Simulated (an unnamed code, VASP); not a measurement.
MnAs in VASP and in the unnamed code

```
Mn As
1.0
     0.00000    2.61830    2.61830
     2.61830    0.00000    2.61830
     2.61830    2.61830    0.00000
Mn As
1 1
Direct
  0.00000 0.00000 0.00000
  0.50000 0.50000 0.50000
```

The cell was built by a generator and needn't be a form met in nature.

Alike in both runs: task single point; functional PBE; k mesh 6 × 6 × 6; occupations fermi-dirac, width 0.0712 eV; collinear spin; Hubbard terms Mn d U = 1.83 eV.

```csv
,VASP,unnamed code
version,VASP 6.6.1,unnamed code
potentials or method,"VASP PAW PBE potentials, release 64 (Mn_pv, As)",PAW plane waves
plane-wave cutoff (eV),520,420
valence electrons in the cell,18,30
```

```tsv
	VASP	unnamed code	unnamed code less VASP
gap on the k mesh at the Fermi level (eV)	none	none	-
pressure (GPa)	1.7	2.1	+0.38
net moment per atom (μB)	1.97	1.98	+0.007
size of the moment on the site where the two differ most (μB)	4.02	3.97	-0.051
```

Site moments also hang on the region over which each program counts them. The programs project onto different local orbitals, so the same U acts differently. A gap of «none» marks a metal or a gap that the smearing closes. The two sets of potentials don't hold the same shells in valence. The unnamed code warned: «filled_band_counts_differ_across_k_points».

Caveats: a cell with one magnetic atom can't hold antiferromagnetic order, which such compounds often take; the U is typed as a test and isn't derived for this compound. The state reached can hang on the start; a lower one may exist.
